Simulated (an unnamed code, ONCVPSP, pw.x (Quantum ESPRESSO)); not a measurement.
## hydrogen (H): does the ONCV potential hold in the solid?

```
Element                 : hydrogen
Generator               : ONCVPSP 4.0.1.1 (patched build)
Type                    : optimised norm-conserving Vanderbilt (ONCV)
Functional              : PBE
Relativity              : scalar-relativistic
Frozen core             : none
Valence charge          : 1
Reference configuration : 1s1
Partial waves           : 1s: rc 1.05 bohr, ncon 3, nbas 7, qcut 5.9 1/bohr, 1 projector; p scattering state at 0.31 Ha: rc 0.80 bohr, ncon 4, nbas 7, qcut 11.9 1/bohr, 2 projectors, debl 2.2 Ha
Local potential         : polynomial inside 0.80 bohr (lpopt 4, dvloc0 0 Ha)
Core correction         : none
```

Atomic tests: cutoffs needed: 14 Ha and 38 Ha (the cutoffs (Ha) at which the residual kinetic energy of the hardest occupied pseudo-wave falls to 1 and 0.1 mHa per electron); ghost test: no bound ghost flagged; no localised positive-energy state flagged.

Crystal test: bcc H in pw.x 7.5, no spin, 18³ k-points, Fermi–Dirac smearing 0.01 Ry, cutoffs 90/360 Ry. The reference is all-electron LAPW (unnamed code) with the same functional, mesh and smearing; V0 and B0 come from Birch–Murnaghan fits to the pressures at five volumes. Errors are pseudo minus all-electron; Δ is the rms difference of the E(V) curves that follow from these fits, minima aligned, over ±6 % about the mean V0. Mesh and smearing are coarse, so the numbers serve the comparison and aren't converged zero-temperature values; the lattice is a test structure that the element need not adopt.

```json
{"V (Å³/atom)": "2.881", "P all-electron (GPa)": "3.34", "P pseudo (GPa)": "2.32"}
{"V (Å³/atom)": "2.957", "P all-electron (GPa)": "0.38", "P pseudo (GPa)": "-0.57"}
{"V (Å³/atom)": "3.033", "P all-electron (GPa)": "-2.27", "P pseudo (GPa)": "-3.17"}
{"V (Å³/atom)": "3.109", "P all-electron (GPa)": "-4.64", "P pseudo (GPa)": "-5.49"}
{"V (Å³/atom)": "3.185", "P all-electron (GPa)": "-6.78", "P pseudo (GPa)": "-7.57"}
```

All-electron: a0 = 1.811 Å (V0 = 2.97 Å³/atom), B0 = 107.8 GPa.

Pseudopotential: mean pressure error (GPa): -0.90; a0 (Å): 1.805; a0 error (%): -0.30; B0 error (%): +0.7; Δ (meV/atom): 0.6.

Problem. At the middle volume, how do free energy and pressure move when the wave cutoff is lowered (ecutrho kept at four times it)?

Solution.

```
cutoff (Ry)  shift of F (meV/atom)  shift of P (GPa)
         40                   +3.1             -0.39
         54                   +2.0             -0.00
         72                   +0.8             -0.16
```

The run at the middle volume (195 k-points, 3 iterations) took about 4.2 s on one core of a shared host (Intel(R) Xeon(R) Platinum 8259CL CPU @ 2.50GHz, 96 threads, 755 GiB, load 58).
